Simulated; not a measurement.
An input:

```yaml
crystal:
  lattice:
    - [0.0, 2.480012229, 2.480012229]
    - [2.480012229, 0.0, 2.480012229]
    - [2.480012229, 2.480012229, 0.0]
  atoms:
    - { symbol: Cr, position: [0.125, 0.125, 0.125] }
    - { symbol: Cr, position: [0.875, 0.875, 0.875] }
hamiltonian:
  xc: pbe
  pseudopotentials:
    kind: paw
    paw:
      Cr: "pseudopotentials/Cr.paw"
basis:
  ecutwfc: 420
  fft_grid_basis: typed
kpoints:
  mp_grid: { grid: [12, 12, 12], shift: [0, 0, 0] }
magnetization:
  spin_polarized: false
scf:
  occupations: { method: fermi_dirac, width: 0.1 }
  lower_state_search: "off"
output:
  stress: true
```

and its output:

```
Engine: dft, x86_64-unknown-linux-gnu
Pseudopotentials: kind: paw
Pseudopotential: Cr, paw, valence charge 14, recommended cutoff 420 eV (normal) 
Functional definition: PBE
  parameter kappa = 0.804
  parameter beta = 0.06672455060314922
  exchange = pbe_x(kappa = kappa, mu = beta*pi^2/3)
  correlation = pbe_c(beta = beta)
Crystal: 2 atoms, lattice volume = 30.506 Å³
Basis set: ecut = 420 eV, 609 PW (Γ)
Bands: 18, of which v1, the nominal top of the filled ones, is band 14 counted from 1 (13 counted from 0)
Symmetry: 48 space group operations
Space group: Fd-3m (ITA 227), of the structure as read, at distance tolerance 3.1e-5 Å
k-points: 72 of 1728
Non-local potential: Cr, projectors of the file, l = 0: 3, l = 1: 2, l = 2: 3, l = 3: 1
PAW form: soft (Blöchl's): semilocal exchange-correlation on the pseudo side does not see the compensation charge
PAW one-centre angular grid: Cr, 590 points (default); XC on 64 Gauss nodes
Initial density: superposition of atomic densities (neutral atoms: chi_scale 0, normalization atom), corrected by the library's trained network
Initial wavefunctions: pseudopotential atomic-orbital guess
Functional: x = pbe(κ = 0.804, μ = 0.2195149727645171), c = pbe(β = 0.06672455060314922)
SCF iter   1: F=—  HF=-6751.127597 eV  |F-HF|=—  |Δ(HF+E_count)|=         —  Δρ=7.64e-3  dr2=1.10e-2  ethr=1.77e-3  ⟨swp⟩=3.1  Hψ=4958  notcnv=0
SCF iter   2: F=—  HF=-6751.128425 eV  |F-HF|=—  |Δ(HF+E_count)|=   8.28e-4  Δρ=3.98e-3  dr2=2.64e-3  ethr=3.94e-5  ⟨swp⟩=1.0  Hψ=1872  notcnv=0
SCF iter   3: F=—  HF=-6751.128977 eV  |F-HF|=—  |Δ(HF+E_count)|=   5.53e-4  Δρ=9.01e-4  dr2=1.52e-4  ethr=9.43e-6  ⟨swp⟩=1.6  Hψ=1370  notcnv=0
SCF iter   4: F=—  HF=-6751.129013 eV  |F-HF|=—  |Δ(HF+E_count)|=   3.57e-5  Δρ=2.76e-4  dr2=1.99e-5  ethr=5.44e-7  ⟨swp⟩=3.0  Hψ=2594  notcnv=0
SCF iter   5: F=—  HF=-6751.129011 eV  |F-HF|=—  |Δ(HF+E_count)|=   2.56e-6  Δρ=5.83e-5  dr2=1.28e-6  ethr=7.11e-8  ⟨swp⟩=2.1  Hψ=1613  notcnv=0
SCF iter   6: F=-6751.129011 eV  HF=-6751.129011 eV  |F-HF|=1.73e-8  |Δ(HF+E_count)|=   3.36e-7  Δρ=1.70e-5  dr2=9.40e-8  ethr=3.57e-10  ⟨swp⟩=2.5  Hψ=4363  notcnv=0
SCF 1 converged in 6 iterations: F = -6751.129011 eV  dr2 = 9.40e-8
SCF converged after 6 iterations
Free energy (F): -6751.129011 eV
Harris-Foulkes:  -6751.129011 eV  (|F-HF|=1.73e-8)
Internal energy: -6751.006979 eV  (E = F + TS)
E sigma→0 (E₀):  -6751.067995 eV
Entropy (-TS):   -0.122032 eV (-61.016 meV/atom)
Fermi energy:    13.539698 eV
--- Per-component energies (eV) ---
  E_band       = -429.739207
  E_kinetic    = 694.789007
  E_local      = -3303.196246  (includes V_loc(G=0)·N_el)
  E_nonlocal   = 171.162928
  E_hartree    = 1429.989263
  E_xc         = -277.513598
  E_vxc        = -353.913096  (∫ρ·V_xc dr)
  E_paw        = -2401.067841  (= ΣΔE_a)
  E_vpaw       = -498.568068  (= ΣTr[D̂ρ^β])
  E_aug_tail   = 0.000782  (compensation charges beyond the density's cutoff)
  E_ewald      = -3065.171275
  E_smearing   = -0.122032  (= −TS)
  E_closure    = -0.000000  (closes the sum)
  Σ components = -6751.129011   (vs F -6751.129011, Δ=0.00e0)
--- Stress (GPa, compression-positive) ---
        9.972461      -0.000000       0.000000
        0.000000       9.972461       0.000000
        0.000000       0.000000       9.972461
  P = ⅓ Tr σ = 9.9725 GPa (99.725 kbar)
```

Launched by

```sh
dft run input.yaml --threads 1 --pin off --max-ram 3584MiB --backend cpu --events-out ev --progress --plain --runs-dir out
```

On 1 thread of Intel(R) Xeon(R) Platinum 8259CL CPU @ 2.50GHz (Skylake/Cascade Lake) (shared host) this took about 3.3 s of wall time and 3 s of CPU time.
